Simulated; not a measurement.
All numbers below come from an electronic-structure code, DFT PBE, scalar-relativistic, plane waves, PAW. All cells share a 420 eV cutoff and Γ-centred k meshes spaced at most about 0.3 Å⁻¹ (about 0.25 or finer for metals, 2π included). No spin polarisation in the final relaxations.

All energies are static (0 K, no zero-point motion).

Two forms of Zr3BC4 were relaxed alike.

1.

```
Zr B C
1.0
    -2.82142    2.82142    2.82142
     2.82142   -2.82142    2.82142
     2.82142    2.82142   -2.82142
Zr B C
3 1 4
Direct
  0.00000 0.50000 0.50000
  0.50000 0.00000 0.50000
  0.50000 0.50000 0.00000
  0.00000 0.00000 0.00000
  0.35663 0.35663 0.35663
  0.64337 0.00000 0.00000
  0.00000 0.00000 0.64337
  0.00000 0.64337 0.00000
```

2.

```
Zr B C
1.0
     4.61496    0.00000    0.00000
     0.00000    4.61496    0.00000
     0.00000    0.00000    4.61496
Zr B C
3 1 4
Cartesian
  0.0000 2.3075 2.3075
  2.3075 0.0000 2.3075
  2.3075 2.3075 0.0000
  0.0000 0.0000 0.0000
  2.3075 0.0000 0.0000
  0.0000 2.3075 0.0000
  0.0000 0.0000 2.3075
  2.3075 2.3075 2.3075
```

Question: Which is lower in energy, and by how much?

Answer: Cell 1 is lower, by 59 meV/atom. Cell 1 has space group I-43m (No. 217), 11.2 Å³/atom and no gap on its mesh; cell 2 has Zr and B ordered on rock salt sites, space group Pm-3m (No. 221), 12.3 Å³/atom and no gap. Counting C atoms around B and Zr (those within 1.25 times the shortest such distance or 1.15 times the sum of covalent radii; a plus sign parts nearer from farther groups; the shortest distance is added where it is long for a bond), cell 1 has Zr 4+4, B 4 and cell 2 has Zr 6, B 6 from 2.3 Å. The denser one is the lower, and pressure would at first widen the difference. Even the lower one lies +0.26 eV/atom against the reference forms of the elements (uncorrected), so neither is stable at this level. Both come from invented guesses.

Cells relaxed within their symmetry can be saddle points.

Cost: two of the runs behind this (PBE cell relaxation; inputs of 8 atoms) took 34 s of wall time each, on one thread of Arm Neoverse V1. Launch command: `dft run input.yaml --threads 1 --pin off --max-ram 2048MiB --backend cpu --events-out ev --progress --plain --runs-dir out`. The hosts were shared, so the times are rough. The program was a development build.
